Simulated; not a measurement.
# TiSb (NiAs type): a single-point run

Aim: a sound single-point run of TiSb (NiAs type). The structure is shown as the input types it.

Computed with an electronic-structure code (DFT PBEsol, scalar-relativistic, plane waves, PAW, unless a step's input says otherwise).

1 further run of the same task is left out (it didn't finish).

## 1. The system as given

It takes space group P6_3/mmc (No. 194, hexagonal). The conventional cell has a = 3.979 Å, b = 3.979 Å, c = 6.210 Å, α = 90.00°, β = 90.00°, γ = 120.00°. Ti (site symmetry -3m) is surrounded by 6 Sb at 2.77 Å and 2 Ti at 3.10 Å. Sb (site symmetry -6m2) has 6 Ti at 2.77 Å as nearest neighbours.

Structure file:

```
CELL_PARAMETERS angstrom
3.97930 0.00000 0.00000
-1.98965 3.44618 0.00000
0.00000 0.00000 6.20980
ATOMIC_POSITIONS crystal
Ti 0.00000 0.00000 0.00000
Ti 0.00000 0.00000 0.50000
Sb 0.33333 0.66667 0.25000
Sb 0.66667 0.33333 0.75000
```

## 2. The run

Input file input.yaml:

```yaml
crystal:
  lattice:
    - [3.979302954793, 0.0, 0.0]
    - [-1.989651477397, 3.446177448206, 0.0]
    - [0.0, 0.0, 6.2098031572]
  atoms:
    - { symbol: Ti, position: [0.0, 0.0, 0.0] }
    - { symbol: Ti, position: [0.0, 0.0, 0.5] }
    - { symbol: Sb, position: [0.3333333333333, 0.6666666666667, 0.25] }
    - { symbol: Sb, position: [0.6666666666667, 0.3333333333333, 0.75] }
basis:
  ecutwfc: 420
  ecutrho_ratio: 4
kpoints:
  mp_grid: { grid: [0, 10, 6] }
hamiltonian:
  xc: pbesol
scf:
  occupations: { method: gaussian, width: 0.05 }
  max_iter: 75
output:
  forces: true
  stress: true
```

The run is started by

```
$ dft run input.yaml --threads 4 --pin off --max-ram 4096MiB --backend cpu --events-out ev --progress --plain --runs-dir out
```

**Question.** How will this run end, and is anything wrong with its input?

The run ended at the input check. The line that matters: «invalid value for `kpoints.mp_grid.grid`: each dimension must be in 1..=255»

The suspect setting: kpoints.mp_grid.grid is [0, 10, 6]. The mesh can't be built from what was typed.

What to do: set kpoints.mp_grid.grid to [10, 10, 6].
